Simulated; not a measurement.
## Structure optimisation: iron, diamond

Method: DFT, PBE, plane waves (420 eV) with PAW, scalar-relativistic.

k-point mesh 11×11×11, Fermi-Dirac smearing 0.05 eV, starting moments 2.50 ×2 μB. Cell and atoms relax.

Starting structure:

```yaml
crystal:
  lattice:
    - [0.0, 2.514509054, 2.514509054]
    - [2.514509054, 0.0, 2.514509054]
    - [2.514509054, 2.514509054, 0.0]
  atoms:
    - { symbol: Fe, position: [0.125, 0.125, 0.125], spin: 2.5 }
    - { symbol: Fe, position: [0.875, 0.875, 0.875], spin: 2.5 }
hamiltonian:
  xc: pbe
  pseudopotentials:
    kind: paw
    paw:
      Fe: "pseudopotentials/Fe.paw"
basis:
  ecutwfc: 420
  fft_grid_basis: typed
kpoints:
  mp_grid: { grid: [11, 11, 11], shift: [0, 0, 0] }
magnetization:
  spin_polarized: true
scf:
  occupations: { method: fermi_dirac, width: 0.05 }
relax:
  max_steps: 60
  f_tol: 0.01
  cell: {}
```

Question: What cell does the relaxation end in?

Answer: Fd-3m with a = 4.873 Å; 14.47 Å³ per atom against 15.90 at the start (-9.0 %).

Question: How much energy does the relaxation gain?

Answer: 57.6 meV per atom.

Question: Which magnetic state does it end in?

Answer: non-magnetic.

Time and hardware: the PBE relaxation behind this (2 atoms in its input) took 47 s on one thread of Intel Xeon Platinum 8259CL (Skylake/Cascade Lake). The command was `dft run input.yaml --threads 1 --pin off --max-ram 3584MiB --backend cpu --events-out ev --progress --plain --runs-dir out`. The host was shared with other jobs. The program was a development build.
